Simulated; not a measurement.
**A plane-wave run on BaS2**

input.yaml

```yaml
crystal:
  lattice:
    - [0.0, 4.766641, 0.0]
    - [4.748267, -2.383321, 0.0]
    - [-0.443484, 2.383321, -7.935031]
  atoms:
    - { symbol: Ba, position: [0.131, 0.75, 0.75] }
    - { symbol: Ba, position: [0.869, 0.25, 0.25] }
    - { symbol: S, position: [0.794, 0.7952, 0.4752] }
    - { symbol: S, position: [0.474, 0.7048, 0.0248] }
    - { symbol: S, position: [0.206, 0.2048, 0.5248] }
    - { symbol: S, position: [0.526, 0.2952, 0.9752] }
  symmetry: { tolerance: 0.0003 }
kpoints:
  mp_grid: { grid: [6, 6, 6], shift: [0, 0, 0] }
  band_path:
    path:
      - [0.0, 0.0, 0.0]
      - [0.66304332, -0.33152166, 0.33152166]
      - [0.33695668, -0.66847834, 0.66847834]
      - [0.0, -0.5, 0.5]
      - [0.0, 0.0, 0.0]
      - [0.0, -0.5, 0.0]
      - [0.41874359, -0.70937179, 0.20937179]
      - [0.58125641, -0.29062821, -0.20937179]
      - [0.0, 0.0, -0.5]
      - [0.0, 0.0, 0.0]
      - [0.5, -0.5, 0.0]
    npoints: 6
magnetization:
  spin_polarized: false
scf:
  occupations: { method: fermi_dirac }
  lower_state_search: "off"
  max_iter: 200
hamiltonian:
  pseudopotentials: { kind: paw }
  xc: pbe
basis:
  ecutwfc: 420
  fft_grid_basis: typed
output:
  forces: true
  stress: true
  eigenvalues: true
  bader: true
  populations: true
  elf: true
  write_potential: true
  volumetric_format: npy
  dos:
    e_range: [-12, 8]
    de: 0.05
    projected: { site_lists: { Ba: [Ba], S: [S] } }
checkpoint:
  read: saved_state
```

The saved state is an earlier solution for the same cell, perhaps on another mesh. 

Output (shortened):

```
SCF iter   1: F=—  Δρ=1.76e-4  dr2=4.30e-5
SCF iter   2: F=—  Δρ=9.06e-5  dr2=1.28e-5
SCF iter   3: F=—  Δρ=1.50e-5  dr2=6.97e-7
SCF iter   4: F=-15515.9125 eV  Δρ=4.31e-6  dr2=3.79e-8
Free energy (F): -15515.9125 eV
Harris-Foulkes:  -15515.9125 eV  (|F-HF|=1.01e-7)
Internal energy: -15515.9108 eV  (E = F + TS)
E sigma→0 (E₀):  -15515.9117 eV
Entropy (-TS):   -0.0017 eV (-0.288 meV/atom)
Fermi energy:    6.0481 eV
--- Forces (eV/Å), atoms counted from 1 ---
  atom   1  Ba     0.0000     0.0554     0.0000
  atom   2  Ba     0.0000    -0.0554     0.0000
  atom   3  S      0.8400     0.5377    -0.1821
  atom   4  S     -0.8400     0.5377     0.1821
  atom   5  S     -0.8400    -0.5377     0.1821
  atom   6  S      0.8400    -0.5377    -0.1821
--- Stress (GPa, compression-positive) ---
       -3.4778       0.0000       0.7581
        0.0000      -0.4816       0.0000
        0.7581       0.0000       0.6584
  P = ⅓ Tr σ = -1.1003 GPa (-11.003 kbar)
```

Origin: a known structure type with other elements, at an estimated volume, so it need not be a known compound.

Cost: the run behind this (6 atoms in its input) took 2 min of wall time on one thread (processor not recorded). The program was a development build.
